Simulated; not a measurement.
Method: DFT PBE, scalar-relativistic, plane waves, PAW. All cells share a 420 eV cutoff and Γ-centred k meshes spaced at most about 0.3 Å⁻¹ (about 0.25 or finer for metals, 2π included). No spin polarisation.

Each guess is relaxed in cell and atoms at zero pressure, on a coarse mesh first where it starts far from rest and then on a converged one. The steps can't lower the symmetry of the start, but it can rise. Energies are static (0 K, no zero-point motion).

Two unrelaxed guesses for Si5N:

A.

```
Si N
1.0
     0.00000    3.68815    3.68815
     3.68815    0.00000    3.68815
     3.68815    3.68815    0.00000
Si N
5 1
Direct
  0.16541 0.16541 0.16541
  0.16541 0.16541 0.50378
  0.16541 0.50378 0.16541
  0.50378 0.16541 0.16541
  0.50000 0.50000 0.50000
  0.75000 0.75000 0.75000
```

B.

```
Si N
1.0
     3.62289    0.00000    0.00000
    -1.81145    3.13752    0.00000
     0.00000    0.00000    7.65027
Si N
5 1
Direct
  0.00000 0.00000 0.00000
  0.33333 0.66667 0.73801
  0.33333 0.66667 0.26199
  0.33333 0.66667 0.50000
  0.00000 0.00000 0.50000
  0.33333 0.66667 0.00000
```

Task: Do they relax into the same structure? If not, which is lower?

Result: No. B ends lower, by 0.31 eV/atom. A: F-43m at 16.7 Å³/atom → F-43m at 14.3 Å³/atom; B: P-6m2 at 14.5 Å³/atom → P-6m2 at 21.5 Å³/atom. Counting Si atoms around N (those within 1.25 times the shortest such distance or 1.15 times the sum of covalent radii, 1.27 where that leaves under three; a plus sign parts nearer from farther groups; the shortest distance is added where it exceeds 1.18 times the sum of covalent radii), the end of A has N 16 from 2.9 Å and the end of B has N 2+3. The end of A holds Si–Si bonds in all directions (shortest 2.46 Å); the end of B holds Si–Si nets (shortest 2.23 Å). End of A. Conventional cell: a = 6.995 Å. Around Si on a site of symmetry 3m lie 6 Si at 2.46–2.49 Å, 3 N at 2.90 Å and 3 Si at 2.90 Å; Si on a site of symmetry -43m has 12 Si at 2.90 Å and 4 N at 3.03 Å; around N lie 16 Si at 2.90–3.03 Å (long against covalent radii, as for large ions). End of B. Conventional cell: a = 3.865 Å, c = 9.970 Å. Si on a site of symmetry -6m2 is surrounded by 3 N at 2.23 Å and 6 Si at 2.86 Å; Si on a site of symmetry 3m is surrounded by 1 N at 1.79 Å and 3 Si at 2.86 Å; around N lie 2 Si at 1.79 Å and 3 Si at 2.23 Å; 2 more sites not described.

Ends held by symmetry can be saddle points. Neither end is the lowest form computed: that has space group P1 (No. 1) and lies 0.93 eV/atom below the better end. Even the lowest of the cells shown lies +0.91 eV/atom against the elements. No dispersion correction is applied, so the spacing and binding between layers, chains or molecules are poorly described (P-6m2), and this can change margins and order among such cells. N stands nearly free of neighbours here, and without spin polarisation the energy of such atoms comes out too high. Some candidate types were left out of the draw beforehand, so a known form may be missing.
